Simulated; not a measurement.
## Calculated ¹⁷O NMR of the central transition for RbYP₂O₇

Cell: a diffraction structure from the COD, ions relaxed with PBE at fixed cell.

Space group P2_1/c (No. 14); a = 7.7060, b = 10.9270, c = 8.6490 Å, β = 105.31°.

| site | Wyckoff | site symmetry | x | y | z |
| --- | --- | --- | --- | --- | --- |
| Rb | 4e | 1 | 0.1899 | 0.3160 | 0.0586 |
| Y | 4e | 1 | 0.2314 | 0.5952 | 0.7522 |
| P9 | 4e | 1 | 0.4440 | 0.6415 | 0.1881 |
| P13 | 4e | 1 | 0.1339 | 0.9008 | 0.8148 |
| O17 | 4e | 1 | 0.3399 | 0.9263 | 0.8068 |
| O21 | 4e | 1 | 0.0767 | 0.7270 | 0.2457 |
| O25 | 4e | 1 | 0.6339 | 0.5873 | 0.2357 |
| O29 | 4e | 1 | 0.1374 | 0.5901 | 0.4903 |
| O33 | 4e | 1 | 0.3385 | 0.6088 | 0.0178 |
| O37 | 4e | 1 | 0.0178 | 0.4991 | 0.2127 |
| O41 | 4e | 1 | 0.4518 | 0.7785 | 0.2261 |

One atom of each set is listed.

All values are calculated (DFT, r2SCAN, plane waves and PAW, scalar-relativistic, 500 eV cutoff, Γ-centred 4×3×3 k-points, Fermi–Dirac smearing 0.02 eV), not measured.

¹⁷O has I = 5/2 and Q = -25.58 mb (Pyykkö 2018); at 16.4 T its Larmor frequency is ν₀ = 94.7 MHz. Only the quadrupole interaction is simulated: positions count from each site's isotropic chemical shift, and J coupling is left out, as are shift anisotropy and dipolar coupling, which fast spinning averages.

Question: Give C_Q, η, the quadrupolar product P_Q = |C_Q|(1 + η²/3)^½, the second-order isotropic shift and the breadth of the pattern (fast magic-angle spinning) for each O site.

Answer: 

```csv
site,first shell,C_Q (MHz),η,P_Q (MHz),δ_QIS (ppm),breadth (kHz)
O17,"2 P at 1.63–1.64 Å, angle 126°",-8.00,0.57,8.42,-47.5,10.4
O21,"1 P at 1.54 Å, 1 Y at 2.27 Å, angle 132°; also 2 Rb at 2.92–3.14 Å",-5.44,0.18,5.47,-20.0,4.26
O25,"1 P at 1.53 Å, 1 Y at 2.24 Å, angle 139°; also 1 Rb at 3.16 Å",-5.44,0.16,5.46,-20.0,4.24
O29,"1 P at 1.52 Å, 1 Y at 2.19 Å, angle 162°",-5.50,0.20,5.54,-20.5,4.39
O33,"1 P at 1.52 Å, 1 Y at 2.23 Å, angle 165°",-5.53,0.08,5.54,-20.5,4.27
O37,"1 P at 1.54 Å, 1 Y at 2.27 Å, angle 129°; also 2 Rb at 2.91–3.19 Å",-5.44,0.10,5.45,-19.9,4.16
O41,"1 P at 1.53 Å, 1 Y at 2.25 Å, angle 129°; also 1 Rb at 2.92 Å",-5.55,0.17,5.58,-20.8,4.42
```

δ_QIS = −(ν_Q²/30ν₀²)[I(I+1) − 3/4](1 + η²/3) × 10⁶ ppm with ν_Q = 3|C_Q|/[2I(2I−1)]; it falls as 1/B₀² in ppm, and the breadth as 1/B₀ in kHz.

At O21, O25, O29, O33, O37 and O41 V_zz points along the shorter of its two bonds, to P (within 4°) in each case. At O17 V_zz runs parallel to the line that joins its two neighbours (within 1°).

The largest force is 0.7 eV/Å, so the atoms aren't at the calculated equilibrium and relaxing them would move these values. Without spin–orbit coupling (the program notes it for Y) the gradients can shift by some per cent, and by up to a factor of two, as the program warns. The database positions were far from equilibrium, so the relaxed structure may not be the compound's real one.

The run took 2.6 min of wall time (10 min of CPU time) and 5.2 GiB at its peak, on 4 threads of Arm Neoverse V1 (aarch64; 8 cores open to the job, memory cap 8.0 GiB, no GPU), a shared host with a load of 0.5 a core.
